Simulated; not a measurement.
**SnS2: band gap under strain**

Aim: follow the gap of SnS2 in the CdI2-type structure through these states: +4.4 % strain along x alone; +4.5 % strain along z alone; -3.9 % shear in the xy plane. The table at the end shows which levels were run.

The runs shown are made with an electronic-structure code. PAW datasets, plane waves. Spin-unpolarised throughout; all numbers are computed.

### 1 The system as given

The unstrained cell was relaxed with r2SCAN+rVV10; in each strained cell the atoms were relaxed again with r2SCAN+rVV10. Names of k-points are those of the unstrained zone, where strain can split equivalent points. First state: +4.4 % strain along x alone.

Space group C2/m (No. 12), monoclinic; a = 6.341 Å, b = 3.821 Å, c = 5.962 Å, β = 90.0° in the conventional setting, 24.07 Å³ an atom. Sn has 6 S at 2.56–2.62 Å; S has 3 Sn at 2.56–2.62 Å.

Coordinates:

```xyz
3
Lattice="3.8207 0.0000 0.0000 -1.9104 3.1703 0.0000 0.0000 0.0000 5.9618" Properties=species:S:1:pos:R:3 pbc="T T T"
Sn    0.0000    0.0000    0.0000
S     0.0000    2.1120    1.4392
S     1.9104    1.0583    4.5226
```

### 2 +4.4 % strain along x alone: PBE

The input, input.yaml:

```yaml
crystal:
  lattice:
    - [3.8207297952, 0.0, 0.0]
    - [-1.9103648976, 3.1703066624, 0.0]
    - [0.0, 0.0, 5.9617808746]
  atoms:
    - { symbol: Sn, position: [0.0, 0.0, 0.0] }
    - { symbol: S, position: [0.3330845049, 0.6661690098, 0.2413961548] }
    - { symbol: S, position: [0.6669154951, 0.3338309902, 0.7586038452] }
kpoints:
  mp_grid: { grid: [12, 12, 4] }
  band_path:
    path:
      - [0.0, 0.0, 0.0]
      - [0.5, 0.0, 0.0]
      - [0.3333333333, 0.3333333333, 0.0]
      - [0.0, 0.0, 0.5]
      - [0.5, 0.0, 0.5]
      - [0.3333333333, 0.3333333333, 0.5]
      - [0.0, -0.5, 0.25]
      - [0.083333, -0.041667, 0.0]
      - [0.0, 0.463542, 0.263021]
    npoints: 1
hamiltonian:
  xc: pbe
scf:
  occupations: { method: fermi_dirac, width: 0.02 }
  n_extra_bands: 4
output:
  forces: true
  stress: true
  eigenvalues: true
```

Launch:

```
$ dft run input.yaml --threads 4 --pin off --max-ram 3686MiB --backend cpu --events-out ev --progress --plain --runs-dir out
```

After this run come: +4.4 % strain along x alone: r2SCAN; +4.4 % strain along x alone: HSE06; +4.5 % strain along z alone: PBE; +4.5 % strain along z alone: r2SCAN; +4.5 % strain along z alone: HSE06; -3.9 % shear in the xy plane: PBE; -3.9 % shear in the xy plane: r2SCAN.

What does the calculation give?

**Answer**, as computed:

Least gap in eV (negative: overlap):

| state | PBE | r2SCAN | HSE06 |
| --- | --- | --- | --- |
| +4.4 % strain along x alone | 1.10 | 1.38 | 1.96 |
| +4.5 % strain along z alone | 1.54 | 1.87 | 2.37 |
| -3.9 % shear in the xy plane | 1.24 | 1.55 | – |

Where both were run, the HSE06 gap lies +0.82 to +0.87 eV from PBE's, each on its own k points. In PBE the gap is least under +4.4 % strain along x alone (1.10 eV) and largest under +4.5 % strain along z alone (1.54 eV). Spin-orbit coupling is left out of the table, though the cell holds Sn (Z = 50); in an element this heavy it can shift bands and gaps by tenths of an eV.

Wall time of the runs with 3 atoms in the input: PBE single point (3 runs), 2.8 to 9.3 s each; r2SCAN single point (3 runs), 6.3 to 25 s each; HSE06 single point (2 runs), 98 s to 1.9 min each. They ran on 4 threads of Arm Neoverse N1. The times give a sense of scale, and aren't a controlled comparison. The hosts were shared, and the program was a development build.
